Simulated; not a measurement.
**4 guesses for Zr3SeS2 and where they end**

Level of theory: DFT PBE, scalar-relativistic, plane waves, PAW. Settings: cutoff 420 eV, Γ-centred meshes spaced at most about 0.3 Å⁻¹, and about 0.25 Å⁻¹ or finer for metals (2π included), Gaussian smearing. No spin polarisation in the final relaxations.

Each guess was relaxed in cell and atoms at zero pressure, within the symmetry of its start. All energies are static (0 K, no zero-point motion). Coordination counts S or Se atoms around Zr (for each partner element, those within 1.25 times its shortest distance or 1.15 times the sum of covalent radii, where it is the nearest in units of that sum or under 1.3; a plus sign parts groups by distance over the sum of covalent radii; a slash parts the counts of unlike sites).

| guess | made from | start group | V start (Å³/atom) | end group | V end (Å³/atom) | coordination at the end | gap on mesh (eV) | E over the lowest end (meV/atom) |
| --- | --- | --- | --- | --- | --- | --- | --- | --- |
| 1 | Mg3HgAu2 type | P4/mmm | 19.7 | P4/mmm | 17.5 | Zr 8 | 0 | 103 |
| 2 | random cell | Cmmm | 22.3 | ? | ? | ? | ? | ? |
| 3 | Lu2Ga3Cu type | P3m1 | 20.2 | P-6m2 | 18.6 | Zr 6 | 0 | 0 |
| 4 | LaAl3Pd2 type | P6/mmm | 21.8 | P6/mmm | 21.1 | Zr 4+4 | 0 | 500 |

Guess 2 as it starts:

```xyz
6
Lattice="3.2768 -4.1636 0.0000 3.2768 4.1636 0.0000 0.0000 0.0000 4.9018" Properties=species:S:1:pos:R:3 pbc="T T T"
Zr    1.6384    2.0818    0.0000
Zr    1.6384   -2.0818    0.0000
Zr    3.2768    0.0000    2.4509
Se    0.0000    0.0000    2.4509
S     3.2768    2.3156    2.4509
S     3.2768   -2.3156    2.4509
```

Question: Predict the end of this guess and its energy over the lowest end.

Answer: It ends in space group Cmmm (No. 65), with a = 6.238 Å, b = 11.330 Å, c = 3.853 Å, 22.7 Å³/atom and no gap. It lies 0.67 eV/atom over the lowest end, above guess 4 and so the highest of the set. Counting S or Se atoms around Zr, this end has Zr 2+2/4+4 and the lowest (guess 3) has Zr 6.

Space group Cmmm (No. 65). a = 6.238 Å, b = 11.330 Å, c = 3.853 Å, α = 90.00°, β = 90.00°, γ = 90.00°
| atom | site | symmetry | x | y | z |
| --- | --- | --- | --- | --- | --- |
| Zr | 4e | ..2/m | 0.2500 | 0.2500 | 0.0000 |
| Zr | 2c | mmm | 0.5000 | 0.0000 | 0.5000 |
| Se | 2d | mmm | 0.0000 | 0.0000 | 0.5000 |
| S | 4j | m2m | 0.5000 | 0.2186 | 0.5000 |

The zero of energy is the elements' standard structures at the same level; no fitted shifts are applied.

Question: Is the lowest end bound against the elements?

Answer: Yes: its formation energy is −1.37 eV/atom. A negative formation energy is needed for stability but isn't enough: competing phases decide.

The reference forms of S and Se are held partly by dispersion forces, which this level lacks. With atoms moved at random, P-6m2 came back. Other cells relaxed within their symmetry can be saddle points. A lower structure may well exist outside this small set. Some candidate types were left out of the draw beforehand, so a known form may be missing.

Run times: 4 of the runs behind this (PBE cell relaxation; inputs of 6 atoms) took 52 s to 2.8 min of wall time each, on one thread of Arm Neoverse V2. Launch command: `dft run input.yaml --threads 1 --pin off --max-ram 2560MiB --backend cpu --events-out ev --progress --plain --runs-dir out`. The hosts were shared, and the program was a development build.
